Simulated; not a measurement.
# LuSb (WC type): other levels of theory at one geometry

An exercise on one series of results from a longer session: the logs are not shown, and one member is left open.

Method: DFT at several levels, plane waves, PAW.

2 further runs of the same task are left out: 1 that didn't finish, 1 set aside as unsound or not needed. Runs told in other sessions of the task aren't counted.

### The structure to begin with

The structure is hexagonal, space group P-6m2 (No. 187). The conventional cell has a = 4.206 Å, b = 4.206 Å, c = 3.823 Å, α = 90.00°, β = 90.00°, γ = 120.00°. Lu (site symmetry -6m2) is surrounded by 6 Sb at 3.09 Å. Around Sb (site symmetry -6m2) lie 6 Lu at 3.09 Å.

As a file:

```cif
data_structure
_symmetry_space_group_name_H-M 'P-6m2'
_symmetry_Int_Tables_number 187
_cell_length_a 4.2059
_cell_length_b 4.2059
_cell_length_c 3.8232
_cell_angle_alpha 90.000
_cell_angle_beta 90.000
_cell_angle_gamma 120.000
_cell_volume 58.57
loop_
_atom_site_label
_atom_site_type_symbol
_atom_site_symmetry_multiplicity
_atom_site_Wyckoff_symbol
_atom_site_fract_x
_atom_site_fract_y
_atom_site_fract_z
_atom_site_occupancy
Lu1 Lu 1 a 0.00000 0.00000 0.00000 1
Sb1 Sb 1 f 0.66667 0.33333 0.50000 1
```

An earlier run at PBE left this cell at 29.285 Å³/atom and 0.01 GPa (10×10×8 mesh), no gap.

Levels to run: PBE+SOC; r²SCAN; PBEsol; LDA. Hardware: 2 threads of Arm Neoverse V2, shared host.

The first run:

input.yaml reads:

```yaml
crystal:
  lattice:
    - [4.2058567097, 0.0, 0.0]
    - [-2.1029283549, 3.6423787553, 0.0]
    - [0.0, 0.0, 3.8232439672]
  atoms:
    - { symbol: Lu, position: [0.0, 0.0, 0.0] }
    - { symbol: Sb, position: [0.6666666667, 0.3333333333, 0.5] }
basis:
  ecutwfc: 420
  ecutrho_ratio: 4
kpoints:
  mp_grid: { grid: [10, 10, 8] }
hamiltonian:
  xc: pbe
scf:
  occupations: { method: gaussian, width: 0.05 }
output:
  forces: true
  stress: true
  eigenvalues: true
  populations: true
  hubbard: { sites: [{ species: Lu, l: f }] }
  dos: { projected: true, de: 0.02 }
  write_density: true
  write_potential: true
  elf: true
  volumetric_format: npy
magnetization:
  noncollinear: true
  spin_orbit: true
```

The run is started by

```bash
$ dft run input.yaml --threads 2 --pin off --max-ram 2662MiB --backend cpu --events-out ev --progress --plain --runs-dir out
```

Steps of the session up to this table: PBE+SOC; r²SCAN; PBEsol; LDA.

One of the session's tables, all rows but one given; the rest of the session is left out.

| level | pressure (GPa) |
| --- | --- |
| PBE | 0.0 |
| LDA | -4.8 |
| PBEsol | -2.7 |
| PBE+SOC | -0.2 |
| r²SCAN | ? |

Estimate the missing values for r²SCAN.

As computed: pressure (GPa): -0.6. In the column «pressure (GPa)» it lies between PBEsol (-2.7) and PBE+SOC (-0.2).

The pressure runs from -4.8 GPa (LDA) to 0.0 GPa (PBE); a negative pressure means that level wants a smaller cell, a positive one a larger cell. Total energies of different levels have different zeros and can't be compared.

Wall times with 2 atoms in the input: LDA single point, 6.5 s; PBEsol single point, 6.5 s; r2SCAN single point, 15 s; PBE single point, 30 s; PBE single point with spin-orbit coupling, 43 s. They ran on 2 threads of Arm Neoverse V2. The times give a sense of scale, and aren't a controlled comparison. The machines were shared with other jobs. The program was a development build.
